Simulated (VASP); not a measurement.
Set up this calculation in VASP 6.6.1, as the native input.

```
Task                   : work function
Functional             : PBEsol
Potentials or basis    : VASP PAW PBE potentials, release 64 (Ca_sv, Se)
Cutoff                 : 520 eV
k mesh                 : 6 × 6 × 1
Occupations            : gaussian, width 0.03 eV
Spin                   : no spin polarisation
Dipole correction      : yes
Further INCAR settings : ALGO = Fast; EDIFF = 1e-06
```

The structure of CaSe lies in POSCAR:

```
CaSe                                    
1.0
    4.1555816600      0.0000000000      0.0000000000
    0.0000000000      4.1555816600      0.0000000000
    0.0000000000      0.0000000000     28.6922000000
  Ca              Se            
     6     6
Direct
     1.0000000000000000    0.0000000000000000    0.2467939927175210
     0.5000000000000000    0.5000000000000000    0.3453370398197604
     1.0000000000000000    1.0000000000000000    0.4490746000834827
     0.5000000000000000    0.5000000000000000    0.5509253999165172
     1.0000000000000000    0.0000000000000000    0.6546629601802396
     0.5000000000000000    0.5000000000000000    0.7532060072824792
     0.5000000000000000    0.5000000000000000    0.2420615200872742
     1.0000000000000000    1.0000000000000000    0.3468181380173285
     0.5000000000000000    0.5000000000000000    0.4484154348721018
     0.0000000000000000    0.0000000000000000    0.5515845651278982
     0.5000000000000000    0.5000000000000000    0.6531818619826716
     1.0000000000000000    1.0000000000000000    0.7579384799127258
```

The cell was built by a generator and needn't be a form met in nature.

The input as run:

INCAR

```
SYSTEM = CaSe
  PREC = Accurate
  ENCUT = 520
  EDIFF = 1E-6
  ISMEAR = 0
  SIGMA = 0.03
  LREAL = .FALSE.
  LASPH = .TRUE.
  NELM = 80
  ALGO = Fast
  ISIF = 2
  LWAVE = .FALSE.
  LCHARG = .TRUE.
  LDIPOL = .TRUE.
  IDIPOL = 3
  DIPOL = 0.5 0.5 0.500
  GGA = PS
  LVHAR = .TRUE.
  LVACPOTAV = .TRUE.
  KPAR = 4
```

KPOINTS

```
Automatic mesh
0
G
  6 6 1
  0 0 0
```

Potentials or basis: VASP PAW PBE potentials, release 64 (Ca_sv, Se).

Run with:

```console
$ cat potpaw_PBE.64/Ca_sv/POTCAR potpaw_PBE.64/Se/POTCAR > POTCAR
$ mpirun -np 4 vasp_std > vasp.out
```

Results of the run:

The largest force is 0.007 eV/Å and the band gap on the k mesh is 1.98 eV, direct. The ionisation potential of the upper face is 4.77 eV.

Caveat: the PAW data sets were made with another functional, which shifts forces and pressure a little.

Wall time 6.3 min on 4 MPI ranks on Intel(R) Xeon(R) Platinum 8375C CPU @ 2.90GHz (Ice Lake) (shared host), peak memory 0.63 GiB a rank.
